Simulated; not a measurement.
Method: DFT PBE, scalar-relativistic, plane waves, PAW. All cells share a 420 eV cutoff and Γ-centred k meshes spaced about 0.3 Å⁻¹ or finer (0.25 for metals, 2π included). No spin polarisation.

This relaxed AlRu5 cell comes from a structure search over trial cells.

```cif
data_structure
_symmetry_space_group_name_H-M 'P 1'
_symmetry_Int_Tables_number 1
_cell_length_a 2.7503
_cell_length_b 2.7503
_cell_length_c 12.6732
_cell_angle_alpha 90.000
_cell_angle_beta 90.000
_cell_angle_gamma 120.000
_cell_volume 83.02
loop_
_atom_site_label
_atom_site_type_symbol
_atom_site_fract_x
_atom_site_fract_y
_atom_site_fract_z
_atom_site_occupancy
Al1 Al 0.00000 0.00000 0.00000 1
Ru1 Ru 0.33333 0.66667 0.16501 1
Ru2 Ru 0.00000 0.00000 0.33226 1
Ru3 Ru 0.33333 0.66667 0.50000 1
Ru4 Ru 0.33333 0.66667 0.83499 1
Ru5 Ru 0.00000 0.00000 0.66774 1
```

Problem. Is this structure dynamically stable?

Solution. As far as tested, yes. The phonons on a 3×3×1 q mesh of the computed 6-atom cell show no imaginary mode. (Phonon run: 12×12×4 k mesh, Gaussian smearing of 0.10 eV.) After random moves of the atoms it relaxes back. The optical modes at Γ run from 78 to 348 cm⁻¹, and the highest mode on the mesh lies at 363 cm⁻¹. Around Al lie 6 Ru at 2.63 Å and 6 Al at 2.75 Å; around Ru on a site of symmetry 3m lie 3 Al at 2.63 Å and 9 Ru at 2.65–2.75 Å; Ru on a second site of symmetry 3m is surrounded by 12 Ru at 2.65–2.75 Å; Ru on a site of symmetry -6m2 is surrounded by 12 Ru at 2.65–2.75 Å.

Phonons of metals hang on the k mesh and the smearing.

Wall times, where recorded: PBE cell relaxation (6 atoms), 35 s on one thread; PBE phonon run, 8.1 min on 3 threads. They ran on Intel Xeon 6975P-C (Granite Rapids). Launch command of the longer: `dft run input.yaml --threads 3 --pin off --max-ram 7680MiB --backend cpu --events-out ev --progress --plain --runs-dir out`. The times give a sense of scale, and aren't a controlled comparison. The hosts were shared with other jobs. The program was a development build.
